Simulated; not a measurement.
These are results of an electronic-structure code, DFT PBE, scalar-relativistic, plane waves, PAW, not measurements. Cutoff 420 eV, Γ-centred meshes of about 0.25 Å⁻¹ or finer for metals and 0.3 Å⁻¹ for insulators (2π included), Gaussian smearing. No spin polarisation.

All energies are static (0 K, no zero-point motion).

Compare these two cells of ZnCdTeS4, each relaxed at this level.

A.

```cif
data_structure
_symmetry_space_group_name_H-M 'P2/m'
_symmetry_Int_Tables_number 10
_cell_length_a 6.4571
_cell_length_b 3.8484
_cell_length_c 6.7234
_cell_angle_alpha 90.000
_cell_angle_beta 98.136
_cell_angle_gamma 90.000
_cell_volume 165.39
loop_
_atom_site_label
_atom_site_type_symbol
_atom_site_symmetry_multiplicity
_atom_site_Wyckoff_symbol
_atom_site_fract_x
_atom_site_fract_y
_atom_site_fract_z
_atom_site_occupancy
Zn1 Zn 1 a 0.00000 0.00000 0.00000 1
Cd1 Cd 1 c 0.00000 0.00000 0.50000 1
Te1 Te 1 e 0.50000 0.50000 0.00000 1
S1 S 2 m 0.67394 0.00000 0.79546 1
S2 S 2 n 0.13525 0.50000 0.75533 1
```

B.

```cif
data_structure
_symmetry_space_group_name_H-M 'Imma'
_symmetry_Int_Tables_number 74
_cell_length_a 7.5227
_cell_length_b 7.7098
_cell_length_c 11.1788
_cell_angle_alpha 90.000
_cell_angle_beta 90.000
_cell_angle_gamma 90.000
_cell_volume 648.35
loop_
_atom_site_label
_atom_site_type_symbol
_atom_site_symmetry_multiplicity
_atom_site_Wyckoff_symbol
_atom_site_fract_x
_atom_site_fract_y
_atom_site_fract_z
_atom_site_occupancy
Zn1 Zn 4 c 0.75000 0.75000 0.75000 1
Cd1 Cd 4 e 0.00000 0.25000 0.64968 1
Te1 Te 4 a 0.00000 0.50000 0.00000 1
S1 S 8 h 0.50000 0.53478 0.73925 1
S2 S 8 i 0.74886 0.75000 0.51215 1
```

Question: Which is lower in energy, and by how much?

Answer: B is lower, by 57 meV/atom. A has space group P2/m (No. 10), 23.6 Å³/atom and a gap of 0.64 eV on its mesh; B has space group Imma (No. 74), 23.2 Å³/atom and a gap of 0.82 eV. Counting S atoms around Cd, Te and Zn (those within 1.25 times the shortest such distance or 1.15 times the sum of covalent radii, 1.27 where that leaves under three; a plus sign parts nearer from farther groups), A has Zn 2+4, Cd 4+2, Te 6 and B has Zn 6, Cd 4, Te 6. Both come from trial cells of a structure search.

Spin–orbit coupling, which can matter for Te, is left out. Kohn–Sham gaps at this level usually fall short of measured ones. The missing spin–orbit coupling can work the other way here. Cells relaxed within their symmetry can be saddle points.

Of two of the runs behind this (PBE cell relaxation; inputs of 7 to 14 atoms), the shorter took 6.4 min of wall time and the longer 11 min, on one thread of Arm Neoverse V2. Launch command: `dft run input.yaml --threads 1 --pin off --max-ram 2560MiB --backend cpu --events-out ev --progress --plain --runs-dir out`. The hosts were shared with other jobs. The program was a development build.
